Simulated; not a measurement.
Method: DFT PBE, scalar-relativistic, plane waves, PAW. All cells share a 420 eV cutoff and Γ-centred k meshes spaced at most about 0.3 Å⁻¹ (about 0.25 or finer for metals, 2π included). Spin is collinear.

All energies are static (0 K, no zero-point motion).

Compare these two cells of MoBr5, each relaxed at this level.

A. (parallel moments up to 0.7 μB)

```
Mo Br
1.0
    -4.45621    4.45621    2.61790
     4.45621   -4.45621    2.61790
     4.45621    4.45621   -2.61790
Mo Br
1 5
Direct
  0.00000 0.00000 0.00000
  0.08131 0.73555 0.81686
  0.26445 0.08131 0.34576
  0.91869 0.26445 0.18314
  0.73555 0.91869 0.65424
  0.50000 0.50000 0.00000
```

B. (parallel moments up to 0.7 μB)

```
Mo Br
1.0
     8.30493    0.00000    0.00000
    -4.15247    7.19228    0.00000
     0.00000    0.00000    8.97728
Mo Br
2 10
Direct
  0.33333 0.66667 0.25000
  0.66667 0.33333 0.75000
  0.66661 0.83331 0.25000
  0.16669 0.33339 0.25000
  0.16669 0.83331 0.25000
  0.33333 0.66667 0.97424
  0.33333 0.66667 0.52576
  0.83331 0.66661 0.75000
  0.33339 0.16669 0.75000
  0.83331 0.16669 0.75000
  0.66667 0.33333 0.47424
  0.66667 0.33333 0.02576
```

Problem. Which form is favoured at zero pressure, and by what margin per atom?

Solution. B is lower, by 100 meV/atom. A has space group I4/m (No. 87), 34.7 Å³/atom and no gap on its mesh; B has space group P6_3/mmc (No. 194), 44.7 Å³/atom and no gap. Counting Br atoms around Mo (those within 1.25 times the shortest such distance or 1.15 times the sum of covalent radii, 1.27 where that leaves under three), A has Mo 6 and B has Mo 5. Both come from invented guesses. The lowest form computed isn't among them: it has space group C2/m (No. 12), 35.6 Å³/atom and lies 18 meV/atom below the best shown.

Weakly bound directions are ill-defined at this level, which has no dispersion term (I4/m, P6_3/mmc), and this can change margins and order among such cells. The magnetic state reached may not be the lowest. Cells relaxed within their symmetry can be saddle points. Some types were kept out of the candidates beforehand, so the set may lack a known form.
